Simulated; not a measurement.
## Sc3InN4 (ordering on wurtzite) by several functionals

All numbers come from an electronic-structure code. No magnetic order. The prototype was imposed, so other structures may be more stable.

The cell is Sc3InN4 as one 8-atom ordering (P-6m2) on the wurtzite lattice (no longer in that coordination); cell and atoms were relaxed with r2SCAN. It is hexagonal, P-6m2 (No. 187); a = 3.724 Å, c = 9.141 Å in the conventional setting, 13.72 Å³ an atom. In is surrounded by 5 N at 2.15–2.37 Å; Sc is surrounded by 5 N at 2.15–2.20 Å; Sc is surrounded by 5 N at 2.15–2.32 Å; N is surrounded by 4 Sc at 2.15–2.20 Å and 1 In at 2.37 Å; N is surrounded by 5 Sc at 2.15–2.25 Å; N is surrounded by 3 In at 2.15 Å and 2 Sc at 2.32 Å.

```cif
data_structure
_symmetry_space_group_name_H-M 'P-6m2'
_symmetry_Int_Tables_number 187
_cell_length_a 3.7236
_cell_length_b 3.7236
_cell_length_c 9.1414
_cell_angle_alpha 90.000
_cell_angle_beta 90.000
_cell_angle_gamma 120.000
_cell_volume 109.76
loop_
_atom_site_label
_atom_site_type_symbol
_atom_site_symmetry_multiplicity
_atom_site_Wyckoff_symbol
_atom_site_fract_x
_atom_site_fract_y
_atom_site_fract_z
_atom_site_occupancy
In1 In 1 d 0.33333 0.66667 0.50000 1
Sc1 Sc 1 c 0.33333 0.66667 0.00000 1
Sc2 Sc 2 i 0.66667 0.33333 0.75367 1
N1 N 2 h 0.33333 0.66667 0.75957 1
N2 N 1 e 0.66667 0.33333 0.00000 1
N3 N 1 f 0.66667 0.33333 0.50000 1
```

Band edges at fixed r2SCAN geometry:
```tsv
level	k mesh	gap (eV)	kind	edges	least direct gap (eV)
PBE	12×12×4	1.34	direct	Γ	1.34
PBE+SOC	12×12×4	1.34	direct	Γ	1.34
r2SCAN	12×12×4	1.70	direct	Γ	1.70
HSE06	6×6×2	2.35	direct	Γ	2.35
PBE0	6×6×2	3.02	direct	Γ	3.02
```
PBE: smearing of 0.02 eV; the others have fixed occupations.
Wave cutoffs: 420 eV, 500 eV (r2SCAN).

HSE06 gives a direct gap of 2.35 eV at Γ. Spin-orbit coupling changes the PBE gap by 0.00 eV, to 1.34 eV.

r2SCAN covers 36 % of the step from PBE to HSE06, while HSE06 needs about 6 times r2SCAN's rough cost (on a coarser mesh). For gaps to 0.1 eV, spin-orbit coupling (up to 0.01 eV here) can be left out. Among these functionals the gap stays direct.

Only the levels marked +SOC include spin-orbit coupling.

The meshes of the hybrids are coarse, so their gaps aren't converged to the digits shown.

Cost: 7 timed runs behind this (inputs of 8 atoms) took 10 to 94 s of wall time each (median 59 s), on 4 threads of Arm Neoverse V2. For example: PBE band structure, 10 s; r2SCAN single point, 15 s; r2SCAN relaxation, 57 s; PBE relaxation, 59 s; PBE0 single point, 91 s; HSE06 single point, 94 s. Launch command: `dft run input.yaml --threads 4 --pin off --max-ram 6451MiB --backend cpu --events-out ev --progress --plain --runs-dir out`. Each time covers all that its run computed. The hosts were shared, and the program was a development build.
